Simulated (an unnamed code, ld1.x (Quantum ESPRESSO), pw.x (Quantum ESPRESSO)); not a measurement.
From atom to crystal: TM potential for Cs (Z = 55)

caesium, norm-conserving Troullier–Martins (Kleinman–Bylander form), made with ld1.x (Quantum ESPRESSO) 7.5 (PBE, scalar-relativistic). Core [Xe], reference 5d0 6s1 6p0. Waves: 6s (bound): rc 4.15 bohr; 6p (bound, empty): rc 3.80 bohr; 5d (bound, empty): rc 4.20 bohr. Local part: all-electron potential smoothed inside 3.75 bohr (lloc = -1). Core correction: Bessel-smoothed model core inside 2.65 bohr.

Atomic tests: cutoffs needed: 6 Ry and 6 Ry (the cutoffs (Ry, on a coarse ladder) from which the occupation-weighted sum of valence levels, in a spherical-Bessel basis at the reference potential, stays within 10 and 1 mRy of its value at 400 Ry); ghost test: ghost state, extra bound levels that the all-electron valence spectrum of the same l lacks: s at -1.16 eV; a true bound ghost makes a file unfit for plane-wave use (spherical-Bessel basis up to 400 Ry, 20 bohr box); largest excitation error: -7.2 meV (all-electron minus pseudo) for 5d1 6s0 6p0, out of 4 test configurations.

Crystal test: fcc Cs in pw.x 7.5, no spin, 8³ k-points, Fermi–Dirac smearing 0.01 Ry, cutoffs 50/200 Ry. The lattice is a test structure that the element need not adopt, and mesh and smearing are coarse.

pw.x input:

```
&control
  calculation='scf', prefix='x', pseudo_dir='./', outdir='./tmp', tstress=.true., disk_io='none'
/
&system
  ibrav=0, nat=1, ntyp=1, ecutwfc=50, ecutrho=200, nbnd=7,
  occupations='smearing', smearing='fd', degauss=0.01
/
&electrons
  conv_thr=1e-09, mixing_beta=0.4, electron_maxstep=70
/
ATOMIC_SPECIES
Cs 1.0 Cs.UPF
CELL_PARAMETERS angstrom
  0.00000000 3.88797524 3.88797524
  3.88797524 0.00000000 3.88797524
  3.88797524 3.88797524 0.00000000
ATOMIC_POSITIONS crystal
Cs 0.0000 0.0000 0.0000
K_POINTS automatic
8 8 8 0 0 0
```

```bash
pw.x < Cs.scf.in > Cs.scf.out
```

Task: How does the run end?

Result: It converges; the pressure is -0.06 GPa against -0.00 GPa from all-electron LAPW. This is a poor potential for the solid. Note: ghost state, extra bound levels that the all-electron valence spectrum of the same l lacks: s at -1.16 eV. A true bound ghost makes a file unfit for plane-wave use. The logarithmic derivative shows an extra or strongly shifted pseudo pole above the reference energy (s near -0.10 Ry). The log shows:

```
     using ibrav=0 with symmetry is DISCOURAGED, use correct ibrav instead
     lattice parameter (alat)  =      10.3905  a.u.
     unit-cell volume          =     793.2262 (a.u.)^3
     number of electrons       =         1.00
     number of Kohn-Sham states=            7
     kinetic-energy cutoff     =      50.0000  Ry
     charge density cutoff     =     200.0000  Ry
     scf convergence threshold =      1.0E-09
     Exchange-correlation= PBE
     number of k points=    29  Fermi-Dirac smearing, width (Ry)=  0.0100
     iteration #  1     ecut=    50.00 Ry     beta= 0.40
     total energy              =     -10.74911181 Ry
     estimated scf accuracy    <       0.00038384 Ry
     iteration #  2     ecut=    50.00 Ry     beta= 0.40
     total energy              =     -10.74916235 Ry
     estimated scf accuracy    <       0.00014211 Ry
     iteration #  3     ecut=    50.00 Ry     beta= 0.40
     total energy              =     -10.74916687 Ry
     estimated scf accuracy    <       0.00000004 Ry
     iteration #  4     ecut=    50.00 Ry     beta= 0.40
     c_bands:  1 eigenvalues not converged
     c_bands:  1 eigenvalues not converged
     c_bands:  1 eigenvalues not converged
     total energy              =     -10.74916815 Ry
     estimated scf accuracy    <       0.00000002 Ry
     iteration #  5     ecut=    50.00 Ry     beta= 0.40
     the Fermi energy is    -0.5386 ev
!    total energy              =     -10.74916816 Ry
     estimated scf accuracy    <          3.7E-10 Ry
     smearing contrib. (-TS)   =      -0.00537855 Ry
     The total energy is F=E-TS. E is the sum of the following terms:
     one-electron contribution =       0.25136010 Ry
     hartree contribution      =       0.00178860 Ry
     xc contribution           =     -10.68492442 Ry
     ewald contribution        =      -0.31201389 Ry
     convergence has been achieved in   5 iterations
          total   stress  (Ry/bohr**3)                   (kbar)     P=       -0.62
     Message from routine punch:
     Nothing written, as per user request (disk_io='none')
```

Timing: one of the runs behind this took 0.97 s of wall time on one thread of Arm Neoverse V2. The machine was shared with other jobs.
